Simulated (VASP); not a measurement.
Here is a VASP 6.6.1 calculation.

Contents of INCAR:

```
SYSTEM = GaSb
ALGO     = Fast           ! electronic algorithm
EDIFF    = 1E-6           ! SCF threshold, eV
ENCUT    = 520            ! plane-wave cutoff, eV
GGA      = PE             ! functional
ISIF     = 2              ! what is computed and relaxed
ISMEAR   = 0              ! smearing method
LASPH    = .TRUE.         ! aspherical terms in the spheres
LCHARG   = .FALSE.        ! write CHGCAR
LREAL    = Auto         
LWAVE    = .FALSE.        ! write WAVECAR
NBANDS   = 86             ! bands
NELM     = 100            ! most SCF steps
PREC     = Accurate       ! precision mode
SIGMA    = 0.03           ! smearing width, eV
```

KPOINTS

```
k-points
0
G
  9 9 1
  0 0 0
```

Contents of POSCAR:

```
GaSb
1.0
    4.3941958007      0.0000000293      0.0000000000
   -2.1970979257      3.8054851779      0.0000000000
    0.0000000000      0.0000000000     28.7027706845
Ga Sb
8 8
Direct
    0.0000000000      0.0000000000      0.0000000000
    0.3333333333      0.6666666667      0.1249999956
    0.6666666667      0.3333333333      0.2499999558
    0.0000000000      0.0000000000      0.3749999514
    0.3333333333      0.6666666667      0.4999999469
    0.6666666667      0.3333333333      0.6249999071
    0.0000000000      0.0000000000      0.7499999027
    0.3333333333      0.6666666667      0.8749998983
    0.0000000000      0.0000000000      0.0937499967
    0.3333333333      0.6666666667      0.2187499569
    0.6666666667      0.3333333333      0.3437499525
    0.0000000000      0.0000000000      0.4687499480
    0.3333333333      0.6666666667      0.5937499082
    0.6666666667      0.3333333333      0.7187499038
    0.0000000000      0.0000000000      0.8437498994
    0.3333333333      0.6666666667      0.9687498596
```

Potentials or basis: VASP PAW PBE potentials, release 64 (Ga_d, Sb).

Command:

```sh
$ cat potpaw_PBE.64/Ga_d/POTCAR potpaw_PBE.64/Sb/POTCAR > POTCAR
$ mpirun -np 1 vasp_std > vasp.out
```

What does it give for the pressure?

0.1 GPa.

Estimate the largest force.

0.056 eV/Å.

Predict the band gap on the k mesh.

none (metal or under the smearing width).

Forces on the atoms (eV/Å):
```
Ga   0.000  0.000 -0.026
Ga   0.000  0.000  0.035
Ga   0.000  0.000  0.000
Ga   0.000  0.000 -0.004
Ga   0.000  0.000 -0.004
Ga   0.000  0.000  0.000
Ga   0.000  0.000  0.006
Ga   0.000  0.000 -0.056
Sb   0.000  0.000  0.055
Sb   0.000  0.000 -0.012
Sb   0.000  0.000 -0.002
Sb   0.000  0.000  0.003
Sb   0.000  0.000  0.005
Sb   0.000  0.000  0.001
Sb   0.000  0.000 -0.036
Sb   0.000  0.000  0.034
```

Spin-orbit coupling is left out, which matters for the levels of Sb.

Time and hardware: the PBE single point behind this (16 atoms in its input) took 9.6 min of wall time on one MPI rank of Intel Xeon 6975P-C (Granite Rapids). The host was shared, so the time is rough.
